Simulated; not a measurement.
## What DFT gives for NaI

```xyz
2
Lattice="0.0000 3.3222 3.3222 3.3222 0.0000 3.3222 3.3222 3.3222 0.0000" Properties=species:S:1:pos:R:3 pbc="T T T"
Na    0.0000    0.0000    0.0000
I     3.3222    3.3222    3.3222
```

Single point with PBE, no spin polarisation. Cutoff 420 eV, PAW datasets, 7×7×7 Γ-centred k mesh, fermi-dirac filling (width 0.1 eV).

Task: Which orbitals make up the band edges?

Result: Within 0.7 eV of the edges, the states project mainly on I p (99 %) below the gap and on Na s (75 %) and I s (16 %) above it.

Task: Is there a gap, and of what kind?

Result: The gap is 3.45 eV, direct at the points sampled.

Task: How is the charge shared?

Result: Bader charges in e: Na +0.86, I -0.86. In the mean Na gives up most and I takes most.

Task: Describe some of the short contacts.

Result: Na–I at 3.32 Å: least valence density 0.05 e/Å³ and ELF 0.02 there, a closed-shell (ionic or weak) contact. These are pseudo-fields; inside the PAW spheres they differ from the all-electron ones.

Origin: a known structure type with other elements, at an estimated volume, so it need not be a known compound. Caveats: no spin-orbit coupling, which can shift this gap by tenths of an eV.

Cost: the run behind this (2 atoms in its input) needed 11 s (wall time) on one thread (processor not recorded). The program was a development build.
